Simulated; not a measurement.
Theory: DFT PBE, scalar-relativistic, plane waves, PAW. All cells share a 420 eV cutoff and Γ-centred k meshes spaced at most about 0.3 Å⁻¹ (about 0.25 or finer for metals, 2π included). Collinear spin in cells that started with moments and kept them past the coarse steps, no spin elsewhere.

All energies are static (0 K, no zero-point motion).

Two relaxed structures of CoGe2:

A. (site moments Co 1.6 μB)

```xyz
3
Lattice="4.5650 0.0000 0.0000 -2.2825 3.9534 0.0000 0.0000 0.0000 2.6003" Properties=species:S:1:pos:R:3 pbc="T T T"
Co    0.0000    0.0000    0.0000
Ge    0.0000    2.6356    1.3001
Ge    2.2825    1.3178    1.3001
```

B. (no spin)

```xyz
3
Lattice="3.0501 0.0000 0.0000 -1.5251 2.6415 0.0000 0.0000 0.0000 6.0406" Properties=species:S:1:pos:R:3 pbc="T T T"
Co    0.0000    1.7610    2.6970
Ge    0.0000    0.0000    1.1644
Ge    0.0000    1.7610    5.0062
```

Question: Which is lower in energy, and by how much?

Answer: B is lower, by 145 meV/atom. A has space group P6/mmm (No. 191), 15.6 Å³/atom and no gap on its mesh; B has space group P3m1 (No. 156), 16.2 Å³/atom and no gap. Counting Ge atoms around Co (those within 1.25 times the shortest such distance or 1.15 times the sum of covalent radii; the shortest distance is added where it is long for a bond), A has Co 12 from 2.9 Å and B has Co 4. A holds Ge–Ge bonds in all directions (shortest 2.60 Å); in B the shortest Ge–Ge distance is 2.82 Å, near bonding range too. Their magnetic states differ too. The lower one is the more open, so pressure narrows the difference. Even the lower one lies +0.34 eV/atom against the reference forms of the elements (uncorrected), so neither is stable at this level. In A, Co is surrounded by 2 Co at 2.60 Å and 12 Ge at 2.94 Å; Ge has 5 Ge at 2.60–2.64 Å and 6 Co at 2.94 Å. In B, around Co lie 4 Ge at 2.31–2.33 Å; Ge on its first site has 3 Co at 2.33 Å, 3 Ge at 2.82 Å and 6 Ge at 3.05 Å; Ge on its second site is surrounded by 1 Co at 2.31 Å and 3 Ge at 2.82 Å. Both come from invented guesses. A third cell relaxed alike, in P-3m1, lies 298 meV/atom below the lower of the two; the P3m1 cell fell into it when its atoms were moved at random.

The magnetic state reached may not be the lowest. Trial moments died out on the coarse mesh in P3m1; another magnetic start might hold. Cells relaxed within their symmetry can be saddle points; a later kick test found a lower structure for CoGe2 P3m1.

Some structure types and database cells were kept out of the candidates from the start, so a known form may be missing.

B's advantage of 145 meV/atom probably comes from Co–Ge bonding. Its four Ge neighbours at 2.31–2.33 Å allow strong overlap between Co 3d and Ge 4p states, whereas the twelve contacts at 2.94 Å in A are too long for full bonds, so the higher count does not compensate. A relies instead on Co chains and a Ge network whose bonds are stretched relative to elemental Ge. Its moment of 1.6 μB fits weakly hybridised, fairly narrow Co d states.

Four Ge neighbours are nevertheless few for Co in a germanide, and the further drop of 298 meV/atom to the P-3m1 cell suggests that B is itself poorly bonded. That drop exceeds the A–B gap, so the ordering ranks two unfavourable arrangements and says little about the preferred structure of CoGe2. The compound is known experimentally, with Co in square-antiprismatic Ge coordination that neither cell offers. The positive energy against the elements therefore most likely reflects the geometries tried, not an unstable composition.

Wall time of the runs with 3 atoms in the input, where recorded: PBE single point, 6.4 s; PBE cell relaxation (3 runs), 58 to 83 s each. They ran on one thread of AMD EPYC 9R45 (Zen 5). Launch command: `dft run input.yaml --threads 1 --pin off --max-ram 2560MiB --backend cpu --events-out ev --progress --plain --runs-dir out`. Each time covers all that its run computed. The hosts were shared, and the program was a development build.
